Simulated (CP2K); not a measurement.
HfC:

```
CELL_PARAMETERS angstrom
3.40577 0.00000 0.00000
-1.40173 3.10394 0.00000
0.25620 -2.36433 2.43794
ATOMIC_POSITIONS crystal
Hf 0.98471 0.98471 0.00000
C 0.67945 0.17945 0.50000
```

The cell was built by a generator and needn't be a form met in nature.

Base run:

| Quantity | Value |
| --- | --- |
| Program | CP2K 2026.2 |
| Functional | PBE |
| Dispersion | D3(BJ) |
| Potentials or basis | POTENTIAL_UZH Hf GTH-PBE-q12, C GTH-PBE-q4; TZVP-MOLOPT-PBE-GTH basis |
| Density cutoff | 6123 eV |
| k mesh | 12 × 12 × 12 |
| Occupations | fermi-dirac, width 0.05 eV |
| Spin | no spin polarisation |

Its results: band gap on the k mesh 0.42 eV, indirect (least direct gap 0.90 eV); pressure 59.6 GPa; largest force 11.120 eV/Å.

Problem. After a change of settings the same cell gave: band gap on the k mesh 0.41 eV, indirect (least direct gap 0.90 eV); pressure 62.8 GPa; largest force 11.215 eV/Å. Which change was it?
A. dispersion from D3(BJ) to none
B. dispersion from D3(BJ) to D3(BJ)+ATM
C. dispersion from D3(BJ) to rVV10
D. dispersion from D3(BJ) to D3

Solution. C.

Caveats: the pressure on the cell as given is tens of GPa; spin-orbit coupling is left out, which moves the levels of the heavy elements; the basis of atomic orbitals isn't converged, which shifts pressures, moduli and gaps; forces of over 1 eV/Å show positions far from the minimum, so gaps and moduli don't describe the material at rest.

Cost: 6 timed runs behind this (inputs of 2 atoms) took 2.4 to 2.9 min of wall time each (median 2.5 min), on one thread of Arm Neoverse V2. Of these: PBE single point, 2.4 min; PBE+D4 single point, 2.4 min; PBE+D3 single point, 2.5 min; PBE+D3(BJ) single point, 2.5 min. Launch command: `OMP_NUM_THREADS=1 cp2k.psmp -i hfc_scf.inp -o hfc_scf.out`. The times give a sense of scale, and aren't a controlled comparison. The hosts were shared, so the times are rough.
